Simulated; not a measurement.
An input:

```yaml
crystal:
  lattice:
    - [2.5539869695, 0.0, 0.0]
    - [0.0, 2.5539869695, 0.0]
    - [0.0, 0.0, 2.5539869695]
  atoms:
    - { symbol: Ru, position: [0.0, 0.0, 0.0] }
hamiltonian:
  xc: blyp
  pseudopotentials:
    kind: paw
    paw:
      Ru: "pseudopotentials/Ru.paw"
basis:
  ecutwfc: 420
  fft_grid_basis: typed
kpoints:
  mp_grid: { grid: [14, 14, 14], shift: [0, 0, 0] }
magnetization:
  spin_polarized: false
scf:
  occupations: { method: fermi_dirac, width: 0.1 }
  lower_state_search: "off"
output:
  stress: true
```

Output

```
Engine: dft, aarch64-unknown-linux-gnu
Pseudopotentials: kind: paw
Pseudopotential: Ru, paw, valence charge 16, recommended cutoff 420 eV (normal) 
Functional definition: BLYP
  parameter beta = 0.0042
  parameter a = 0.04918
  parameter b = 0.132
  parameter c = 0.2533
  parameter d = 0.349
  exchange = b88_x(beta = beta)
  correlation = lyp_c(a = a, b = b, c = c, d = d)
Crystal: 1 atoms, lattice volume = 16.659 Å³
Basis set: ecut = 420 eV, 341 PW (Γ), exchange–correlation on 36×36×36 points (8 copies of the dense FFT grid, shifted against one another)
Bands: 12, of which v1, the nominal top of the filled ones, is band 8 counted from 1 (7 counted from 0)
Symmetry: 48 space group operations
Space group: Pm-3m (ITA 221), of the structure as read, at distance tolerance 2.6e-5 Å
k-points: 120 of 2744
Non-local potential: Ru, projectors of the file, l = 0: 3, l = 1: 2, l = 2: 2, l = 3: 1
PAW form: soft (Blöchl's): semilocal exchange-correlation on the pseudo side does not see the compensation charge
PAW frozen core: Ru, regenerated for the run's functional, and the local potential with it (the file was generated under x = pbe(κ = 0.804, μ = 0.2195149727645171), c = pbe(β = 0.06672455060314922))
PAW one-centre angular grid: Ru, 590 points (default); XC on 64 Gauss nodes
Initial density: superposition of atomic densities (neutral atoms: chi_scale 0, normalization atom), corrected by the library's trained network
Initial wavefunctions: pseudopotential atomic-orbital guess
Functional: x = b88, c = lyp
SCF iter   1: F=—  HF=-5891.594626 eV  |F-HF|=—  |Δ(HF+E_count)|=         —  Δρ=1.40e-2  dr2=3.80e-2  ethr=1.77e-3  ⟨swp⟩=5.0  Hψ=8173  notcnv=0
SCF iter   2: F=—  HF=-5891.586105 eV  |F-HF|=—  |Δ(HF+E_count)|=   8.52e-3  Δρ=6.58e-3  dr2=8.02e-3  ethr=2.37e-4  ⟨swp⟩=1.4  Hψ=2464  notcnv=0
SCF iter   3: F=—  HF=-5891.584247 eV  |F-HF|=—  |Δ(HF+E_count)|=   1.86e-3  Δρ=1.00e-3  dr2=1.07e-4  ethr=5.01e-5  ⟨swp⟩=2.3  Hψ=1902  notcnv=0
SCF iter   4: F=—  HF=-5891.584287 eV  |F-HF|=—  |Δ(HF+E_count)|=   3.99e-5  Δρ=1.19e-4  dr2=9.83e-7  ethr=6.67e-7  ⟨swp⟩=2.5  Hψ=2281  notcnv=0
SCF iter   5: F=—  HF=-5891.584312 eV  |F-HF|=—  |Δ(HF+E_count)|=   2.54e-5  Δρ=3.49e-5  dr2=1.64e-7  ethr=6.14e-9  ⟨swp⟩=2.1  Hψ=2242  notcnv=0
SCF iter   6: F=-5891.584312 eV  HF=-5891.584312 eV  |F-HF|=3.82e-10  |Δ(HF+E_count)|=   2.86e-8  Δρ=4.14e-6  dr2=8.96e-10  ethr=6.25e-10  ⟨swp⟩=4.0  Hψ=4374  notcnv=0
SCF 1 converged in 6 iterations: F = -5891.584312 eV  dr2 = 8.96e-10
SCF converged after 6 iterations
Free energy (F): -5891.584312 eV
Harris-Foulkes:  -5891.584312 eV  (|F-HF|=3.82e-10)
Internal energy: -5891.527639 eV  (E = F + TS)
E sigma→0 (E₀):  -5891.555975 eV
Entropy (-TS):   -0.056674 eV (-56.674 meV/atom)
Fermi energy:    18.903429 eV
--- Per-component energies (eV) ---
  E_band       = -120.125137
  E_kinetic    = 514.976025
  E_local      = -1553.158243  (includes V_loc(G=0)·N_el)
  E_nonlocal   = 345.512843
  E_hartree    = 514.003512
  E_xc         = -186.272862
  E_vxc        = -233.250514  (∫ρ·V_xc dr)
  E_paw        = -3479.064364  (= ΣΔE_a)
  E_vpaw       = -222.210999  (= ΣTr[D̂ρ^β])
  E_aug_tail   = -0.000217  (compensation charges beyond the density's cutoff)
  E_ewald      = -2047.613407
  E_core_change = 0.089075  (= ΣΔE_core)
  E_smearing   = -0.056674  (= −TS)
  E_closure    = -0.000000  (closes the sum)
  Σ components = -5891.584312   (vs F -5891.584312, Δ=0.00e0)
--- Stress (GPa, compression-positive) ---
        0.145192       0.000000       0.000000
        0.000000       0.145192      -0.000000
        0.000000       0.000000       0.145192
  P = ⅓ Tr σ = 0.1452 GPa (1.452 kbar)
```

Time and hardware: the BLYP equation of state behind this took 0.73 s on 2 threads (processor not recorded). The program was a development build.
